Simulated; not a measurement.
Two states of TiO

```yaml
crystal:
  lattice:
    - [2.28231, 2.28231, 0.00000]
    - [-2.28231, 2.28231, 0.00000]
    - [0.00000, 0.00000, 4.56461]
  atoms:
    - { symbol: Ti, position: [0.00000, 0.00000, 0.00000] }
    - { symbol: Ti, position: [0.50000, 0.50000, 0.50000] }
    - { symbol: O, position: [0.00000, 0.00000, 0.50000] }
    - { symbol: O, position: [0.50000, 0.50000, 0.00000] }
```

Level: r2SCAN; 500 eV; 7×7×5 Γ-centred mesh; fermi-dirac occupations (width 0.0855 eV); the program, fixed geometry.

State A: Ti1 down, Ti2 up (collinear spin). State B: no moments (no spin polarisation).

Task: Compare the two self-consistent states.

Result: State A is lower by 90.0 meV an atom at zero smearing; in free energy at this smearing B lies +92.6 meV an atom from A.

```
state  free energy (meV/atom)  largest moment in a small sphere (μB)  net moment (μB/cell)  gap on mesh (eV)  pressure (GPa)  largest force (eV/Å)
    A                     0.0                                   1.14                  0.00             metal           -24.1                  0.00
    B                    92.6                                   0.00                  0.00             metal           -31.9                  0.00
```

Origin: a known structure type with other elements, at an estimated volume, so it need not be a known compound. Caveats: atoms or cell far from equilibrium; correlation that this level lacks may open a gap in such a compound.

Time and hardware: of two timed runs behind this (inputs of 4 atoms), the shorter took 14 s of wall time and the longer 81 s, on one thread (processor not recorded). The program was a development build.
